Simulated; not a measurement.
All numbers below come from an electronic-structure code, DFT PBE, scalar-relativistic, plane waves, PAW, and for the lanthanide a 4f-in-core norm-conserving potential. Settings: cutoff 770 eV, Γ-centred meshes spaced at most about 0.3 Å⁻¹, and about 0.25 Å⁻¹ or finer for metals (2π included), Gaussian smearing. No spin polarisation.

These are static total energies at zero pressure.

Compare these two cells of ErAg, each relaxed at this level.

A. Space group P6_3/mmc (No. 194), hexagonal, a = 3.792 Å, c = 16.498 Å. Er is surrounded by 6 Ag at 3.00–3.01 Å, 6 Er at 3.79 Å and 1 Er at 4.11 Å; Ag on a site of symmetry -6m2 is surrounded by 6 Er at 3.00 Å; Ag on a site of symmetry -3m is surrounded by 6 Er at 3.01 Å.

B. Space group P-6m2 (No. 187), hexagonal, a = 3.840 Å, c = 4.024 Å. Er has 6 Ag at 2.99 Å and 8 Er at 3.84–4.02 Å; Ag has 6 Er at 2.99 Å.

Question: Which is lower in energy, and by how much?

Answer: B is lower, by 17 meV/atom. A has space group P6_3/mmc (No. 194), 25.7 Å³/atom and no gap on its mesh; B has the tungsten carbide type, space group P-6m2 (No. 187), 25.7 Å³/atom and no gap. Both come from invented guesses. The lowest form computed isn't among them: it has the caesium chloride type, space group Pm-3m (No. 221), 23.2 Å³/atom, is reached from a cell as deposited in COD and lies 226 meV/atom below the best shown.

The k mesh leaves some 4 meV/atom of noise in the energy of each metallic cell. Cells relaxed within their symmetry can be saddle points. Some structure types and database cells were kept out of the candidates from the start, so a known form may be missing.

The lanthanide is trivalent by construction, without f bands, f moments or other valences.
